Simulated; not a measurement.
All numbers below come from DFT PBE, scalar-relativistic, plane waves, PAW. All cells share a 420 eV cutoff and Γ-centred k meshes spaced about 0.3 Å⁻¹ or finer (0.25 for metals, 2π included). No spin polarisation.

Relaxed structures of Be₇Te, with energies over the first row. Coordination counts Be atoms around Te (those within 1.25 times the shortest such distance or 1.15 times the sum of covalent radii; a plus sign parts nearer from farther groups).

| # | form | sites | V (Å³/atom) | coordination | ΔE (meV/atom) |
| --- | --- | --- | --- | --- | --- |
| 1 | P-3 | Be 6g, 2d, 6g; Te 2c | 11.6 | Te 3 | 0 |
| 2 | P3 | Be 3d, 1b, 3d; Te 1a | 11.5 | Te 3+3 | 134 |

A further structure, relaxed alike:

```yaml
crystal:
  lattice:
    - [3.77483, 0.00000, 0.00000]
    - [-0.03223, 4.35505, 0.00000]
    - [-0.81207, -1.19566, 5.73852]
  atoms:
    - { symbol: Be, position: [0.43024, 0.15109, 0.03879] }
    - { symbol: Be, position: [0.38373, 0.82259, 0.67943] }
    - { symbol: Be, position: [0.31120, 0.47142, 0.36876] }
    - { symbol: Be, position: [0.31002, 0.98449, 0.36416] }
    - { symbol: Be, position: [0.48215, 0.30681, 0.70775] }
    - { symbol: Be, position: [0.80155, 0.23510, 0.39014] }
    - { symbol: Be, position: [0.81632, 0.74619, 0.42524] }
    - { symbol: Te, position: [0.04076, 0.61316, 0.94681] }
```

Q: Place it among the others.

A: It is the highest, 271 meV/atom above row 1, with space group P1 (No. 1) and 11.8 Å³/atom. Counting Be atoms around Te, this cell has Te 7+2 and row 1 has Te 3. Be on its first site is surrounded by 5 Be at 2.23–2.30 Å and 2 Te at 2.60–2.68 Å; Be on its second site has 3 Be at 2.11–2.13 Å, 4 Be at 2.30–2.42 Å and 1 Te at 2.48 Å; Be on its third site is surrounded by 9 Be at 2.12–2.28 Å and 1 Te at 2.75 Å; Te is surrounded by 7 Be at 2.48–2.75 Å and 2 Be at 3.00–3.01 Å; 4 more sites not described.

Even the lowest cell shown lies +0.06 eV/atom against the elements' standard structures at this level. Spin–orbit coupling, which can matter for Te, is left out. With atoms moved at random, row 1 came back. Row 2 and the further cell had no clear such test and can be saddle points. Some types were kept out of the candidates beforehand, so the set may lack a known form.

Wall times, where recorded: PBE cell relaxation (3 runs, 8 to 16 atoms), 74 s to 4.2 min each on one thread; PBE phonon run, 24 min on 3 threads. They ran on Intel Xeon at 2.7 GHz. Launch command of the longest: `dft run input.yaml --threads 3 --pin off --max-ram 7680MiB --backend cpu --events-out ev --progress --plain --runs-dir out`. This isn't a like-for-like benchmark. The hosts were shared, and the program was a development build.
